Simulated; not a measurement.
**Settings compared: CdAu**

Input:

```yaml
crystal:
  lattice:
    - [3.858579, 0.0, 0.0]
    - [0.0, 3.858579, 0.0]
    - [0.0, 0.0, 12.178918]
  atoms:
    - { symbol: Au, position: [0.0, 0.0, 0.0] }
    - { symbol: Au, position: [0.5, 0.0, 0.5] }
    - { symbol: Au, position: [0.5, 0.5, 0.0] }
    - { symbol: Au, position: [0.0, 0.5, 0.5] }
    - { symbol: Cd, position: [0.25, 0.25, 0.153] }
    - { symbol: Cd, position: [0.25, 0.25, 0.653] }
    - { symbol: Cd, position: [0.75, 0.75, 0.347] }
    - { symbol: Cd, position: [0.75, 0.75, 0.847] }
  symmetry: { tolerance: 0.0003 }
kpoints:
  mp_grid: { grid: [5, 5, 2], shift: [0, 0, 0] }
magnetization:
  spin_polarized: false
scf:
  occupations: { method: fermi_dirac }
hamiltonian:
  pseudopotentials: { kind: paw }
  xc: pbe
basis:
  ecutwfc: 420
output:
  forces: true
  stress: true
  eigenvalues: true
relax:
  max_steps: 40
  cell: {}
```

Run with:

```bash
dft run input.yaml --threads 1 --pin off --max-ram 2560MiB --backend cpu --events-out ev --progress --plain --runs-dir out
```

Origin of the cell: a known structure type with other elements, at an estimated volume, so it need not be a known compound.

The smearing width isn't typed, so it takes its default of 0.1 eV.

Output of this run (shortened):

```
Pseudopotentials: kind: paw
Pseudopotential: Au, paw, valence charge 19, recommended cutoff 420 eV (normal), Au.paw
Pseudopotential: Cd, paw, valence charge 20, recommended cutoff 420 eV (normal), Cd.paw
Functional definition: PBE
  exchange = pbe_x(kappa = kappa, mu = beta*pi^2/3)
  correlation = pbe_c(beta = beta)
Crystal: 8 atoms, lattice volume = 181.327 Å³
Basis set: ecut = 420 eV, 3553 PW (Γ), exchange–correlation on 54×54×180 points (8 copies of the dense FFT grid, shifted against one another)
Bands: 94, of which v1, the nominal top of the filled ones, is band 78 counted from 1 (77 counted from 0)
Symmetry: 16 space group operations
Space group: P42/ncm (ITA 138), of the structure as read, at distance tolerance 1.7e-3 Å
k-points: 12 of 50
[… 4 lines left out …]
Initial density: superposition of atomic densities (neutral atoms: chi_scale 0, normalization atom), corrected by the library's trained network
Functional: x = pbe(κ = 0.804, μ = 0.219515), c = pbe(β = 0.066725)
SCF iter   1: F=—  HF=-85606.769620 eV  Δρ=3.47e-3  dr2=6.44e-2  defer=24
SCF iter   2: F=—  HF=-85606.765431 eV  Δρ=1.68e-3  dr2=4.72e-3  defer=33
SCF iter   3: F=—  HF=-85606.765426 eV  Δρ=1.13e-3  dr2=3.46e-3  defer=33
SCF iter   4: F=—  HF=-85606.764395 eV  Δρ=2.37e-4  dr2=1.29e-4  defer=33
SCF iter   5: F=—  HF=-85606.764396 eV  Δρ=8.55e-5  dr2=1.12e-5  defer=33
SCF iter   6: F=—  HF=-85606.764345 eV  Δρ=1.82e-5  dr2=3.91e-7  defer=33
SCF iter   7: F=—  HF=-85606.764345 eV  Δρ=8.80e-6  dr2=1.07e-7
SCF iter   8: F=-85606.764345 eV  HF=-85606.764345 eV  Δρ=1.86e-6  dr2=5.43e-9
relax step   1: F+E_penalty+E_count = -85606.764345 eV  Δ(F+E_penalty+E_count) = +0.000e0 eV  max|allowed force component| = 9.303e0 eV/Å  Δτ_max = 0.0000 Å  P = +29.715 GPa  Ω = 181.327 Å³ […]
relax step   2: F+E_penalty+E_count = -85613.023831 eV  Δ(F+E_penalty+E_count) = -6.259e0 eV  max|allowed force component| = 3.065e0 eV/Å  Δτ_max = 0.1949 Å  P = +6.620 GPa  Ω = 192.558 Å³  e […]
relax step   3: F+E_penalty+E_count = -85614.362542 eV  Δ(F+E_penalty+E_count) = -1.339e0 eV  max|allowed force component| = 1.207e0 eV/Å  Δτ_max = 0.1994 Å  P = +6.873 GPa  Ω = 177.056 Å³  e […]
relax step   4: F+E_penalty+E_count = -85614.764985 eV  Δ(F+E_penalty+E_count) = -4.024e-1 eV  max|allowed force component| = 8.344e-2 eV/Å  Δτ_max = 0.1032 Å  P = -2.171 GPa  Ω = 195.896 Å³ […]
relax step   5: F+E_penalty+E_count = -85614.837537 eV  Δ(F+E_penalty+E_count) = -7.255e-2 eV  max|allowed force component| = 2.560e-2 eV/Å  Δτ_max = 0.0421 Å  P = -0.045 GPa  Ω = 186.424 Å³ […]
relax step   6: F+E_penalty+E_count = -85614.838454 eV  Δ(F+E_penalty+E_count) = -9.171e-4 eV  max|allowed force component| = 5.093e-3 eV/Å  Δτ_max = 0.0170 Å  P = +0.032 GPa  Ω = 185.529 Å³ […]
relax step   7: F+E_penalty+E_count = -85614.839806 eV  Δ(F+E_penalty+E_count) = -1.351e-3 eV  max|allowed force component| = 5.131e-3 eV/Å  Δτ_max = 0.0000 Å  P = +0.014 GPa  Ω = 185.529 Å³  stress off target by 1.96e-2 GPa […]
SCF 7 converged in 6 iterations: F = -85614.839806 eV  dr2 = 3.95e-11
basis re-selected at this cell: Δ(F+E_penalty+E_count) = -1.351e-3 eV, ΔP = -0.018 GPa vs the last step (what re-selecting the basis moved, of the pressure what is left beyond the Pulay corre […]
SCF converged after 6 iterations
Free energy (F): -85614.839806 eV
Harris-Foulkes:  -85614.839806 eV  (|F-HF|=1.46e-11)
Internal energy: -85614.752152 eV  (E = F + TS)
E sigma→0 (E₀):  -85614.795979 eV
Entropy (-TS):   -0.087653 eV (-10.957 meV/atom)
Fermi energy:    13.516538 eV
--- Per-component energies (eV) ---
  E_band       = -2991.760451
  E_kinetic    = 4436.717932
  E_local      = -21801.739328  (includes V_loc(G=0)·N_el)
  E_nonlocal   = 422.539735
  E_hartree    = 9769.719913
  E_xc         = -1617.923831
  E_vxc        = -1985.693089  (∫ρ·V_xc dr)
  E_paw        = -55156.116241  (= ΣΔE_a)
  E_vpaw       = -3603.030859  (= ΣTr[D̂ρ^β])
  E_aug_tail   = 0.005576  (compensation charges beyond the density's cutoff)
  E_ewald      = -21667.955910
  E_smearing   = -0.087653  (= −TS)
  Σ components = -85614.839806   (vs F -85614.839806, Δ=0.00e0)
--- Forces (eV/Å), atoms counted from 1 ---
  atom   1  Au     0.000000     0.000000     0.000000
  atom   2  Au     0.000000     0.000000     0.000000
  atom   3  Au     0.000000     0.000000     0.000000
  atom   4  Au     0.000000     0.000000     0.000000
  atom   5  Cd     0.000000     0.000000    -0.005131
  atom   6  Cd     0.000000     0.000000    -0.005131
  atom   7  Cd     0.000000     0.000000     0.005131
  atom   8  Cd     0.000000     0.000000     0.005131
  max |Σ_I F_I| component: 0.0 eV/Å
--- Stress (GPa, compression-positive) ---
        0.019588       0.000000       0.000000
        0.000000       0.019588       0.000000
        0.000000       0.000000       0.002654
  P = ⅓ Tr σ = 0.0139 GPa (0.139 kbar)
--- Relaxed structure (6 steps of the walk, 6 accepted, 1 SCFs on fresh bases) ---
  F+E_penalty+E_count = -85614.839806 eV   max|allowed force component| = 5.131e-3 eV/Å   (the final SCF, on the basis selected at the relaxed cell)
  cell:  # Å, volume = 185.5290 Å³
    - [3.855164, 0.0, 0.0]
    - [0.0, 3.855164, 0.0]
    - [0.0, 0.0, 12.483209]
  atoms:
    - { symbol: Au, position: [0.0, 0.0, 2.848e-19] }
    - { symbol: Au, position: [0.500000, 0.0, 0.500000] }
    - { symbol: Au, position: [0.500000, 0.500000, 2.848e-19] }
    - { symbol: Au, position: [0.0, 0.500000, 0.500000] }
    - { symbol: Cd, position: [0.250000, 0.250000, 0.198707] }
    - { symbol: Cd, position: [0.250000, 0.250000, 0.698707] }
    - { symbol: Cd, position: [0.750000, 0.750000, 0.301293] }
    - { symbol: Cd, position: [0.750000, 0.750000, 0.801293] }
```

The same input was run again with these changes:

1. `kpoints.mp_grid.grid` [5, 5, 2] → [2, 2, 1]
2. `hamiltonian.dispersion` default → d3bj; `scf.occupations.method` fermi_dirac → methfessel_paxton; `scf.occupations.width` default → 0.15; `hamiltonian.xc` pbe → pbesol
3. `hamiltonian.xc` pbe → r2scan
4. `scf.n_extra_bands` default → 0; `scf.occupations` { method: fermi_dirac } → { method: fermi_dirac, width: 0.3 }; `scf.max_iter` default → 60

| run | end | SCF iterations | volume (Å³/atom) | max force component (eV/Å) | moment (μB) | ΔE(σ→0) (meV/atom) |
| --- | --- | --- | --- | --- | --- | --- |
| base | converged | 51 | 23.19 | 0.005 | – | 0 |
| 1 | converged | 129 | 20.57 | 0.000 | – | -198.19 |
| 2 | converged | 60 | 20.24 | 0.002 | – | – |
| 3 | converged | 68 | 22.22 | 0.001 | – | – |
| 4 | input refused | 0 | – | – | – | – |

Energies are compared only where functional, datasets, charge and starting cell are the same.

Run 1 relaxed to another structure than the base run, so its differences aren't those of the setting alone.

Not properties of the system: run 1 (too coarse or loose: `kpoints.mp_grid.grid` = [2, 2, 1]).

Caveats of the base run: no spin-orbit coupling, though heavy elements are present; the given cell is far from equilibrium, with atoms too close or a volume far off; the k mesh is coarse if the cell is a metal; the relaxation held the start's symmetry, so the end may be a saddle point.

Run 3: the cutoff lies below the datasets' advice.

The base run ran for 87 s on 1 thread of Arm Neoverse V2 (shared host), peak memory 0.51 GiB, from the program's own first density.
